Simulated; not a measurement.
## TbS in the CsCl-type structure

Computed with an electronic-structure code (plane waves, PAW, 420 eV cutoff): PBE, scalar-relativistic, collinear spin, Γ-centred 10×10×10 mesh, 0.05 eV Gaussian smearing. The datasets are the program's generated set soft_2.

```
Tb S
1.0
     3.44571    0.00000    0.00000
     0.00000    3.44571    0.00000
     0.00000    0.00000    3.44571
Tb S
1 1
Direct
  0.00000 0.00000 0.00000
  0.50000 0.50000 0.50000
```

This is a trial structure; measured cells of the compound in the Crystallography Open Database are in space group Fm-3m (rock salt).

Magnetic state: ferromagnetic, site spin moments Tb 5.84 μB.

Path: Γ–X–M–Γ–R–X | R–M, with Γ = (0.000, 0.000, 0.000), X = (0.000, 0.500, 0.000), M = (0.500, 0.500, 0.000), R = (0.500, 0.500, 0.500) in reciprocal vectors of the calculation's cell.

Q: Is it a metal or an insulator, and if it has a gap, where are the band edges on this path?

A: A metal: bands cross the Fermi level.

Bands as a text map, energy in eV from the Fermi level (dashes), each leg drawn with the same width, + spin up, o spin down, # both:
```
  5.57 |    o#ooo      +   o  o+ o+    + o#o  +      
  5.14 |  oo o+##o o+   oo++o   o+  o   +++#o  +o    
  4.71 |oo  #+#+ #o      + +oo#o#+  o    +#+oo       
  4.29 |+++++  ++o +    +  o++ oo  o+o     +++o +    
  3.86 |++ o+ +  +#o    ooo +++#+  o #    +  +#o o   
  3.43 |   + o   +oo    +o +    + o+ +o  o      o+   
  3.00 |  o       +#o  o ##o   +   +  +o      ++ oo  
  2.57 | o+  +     +#oooo+o+o o  o#   #oo+     o+ ooo
  2.14 |o   o      ++oo#+++  o+ o+     ##        ++oo
  1.71 | +          ++++  + +   o++   ++o      +o +++
  1.29 |+  o+         +    o +oo       ++o       o  +
  0.86 |oooooooooooooooooooooooo#ooooooo#oooooooooooo
  0.43 |ooo#ooooooooooooooo#oooooooooooooooooooo#oooo
  0.00 |oooooooooo#oooooo#ooooo#ooooooooo#ooooooooooo
 -0.43 |  #ooo####o#oooo#o#oo o  oo    ooo##    o#ooo
 -0.86 |ooo ++      +      +#o+                   +  
 -1.29 | +++         +++    +                      ++
 -1.71 |++           +++     +                     ++
 -2.14 |+++        ++ooo+   ++                     oo
 -2.57 |o###+     #oo   o####o+                   +  
 -3.00 | o+ o#####    +   ++o o+++      +###     +o +
 -3.43 |++ ++++++#++++ ++++#+++#+ ++++++#+#++++++#++ 
 -3.86 |++#+++++++#+++++++o#+++#+++++++#+#+++++++++++
 -4.29 |+++++++++++##+++##++++++##++++++++++++++#++++
 -4.71 |   #       ++ooo++o     +#o   o+#       ++ooo
 -5.14 |            o+++oo+      +#   +#       #o#+++
 -5.57 |    #      o+   ++        +# o##o     ##+    
 -6.00 |     o    o+               +##  +o  ###      
        Γ      X      M      Γ      R      XR       M
```

Without a U the open 4f shell is pinned at the Fermi level, an artefact: in the real crystal it splits into occupied and empty levels away from it, and its large orbital moment is missing here. Scalar-relativistic only: spin–orbit splittings of the heavy atoms' levels are missing. The run wasn't fully tested for a lower electronic state. The order of the orbitals lowers the symmetry, along an axis that is one of several equivalent ones. Site moments are of spin, integrated over atomic spheres. The moments were started parallel, and the real magnetic order may be another.

A lower state of the open shells can't be excluded, and forces and pressures are less sure for it.

Time and hardware: the run behind this (2 atoms in its input, 3 SCF iterations) needed 19 s (wall time) on 2 threads of Arm Neoverse V1, with a peak memory of 0.55 GiB. Command: `dft run input.yaml --threads 2 --pin off --max-ram 2662MiB --backend cpu --events-out ev --progress --plain --runs-dir out`. The host was shared with other jobs. The program was a development build.
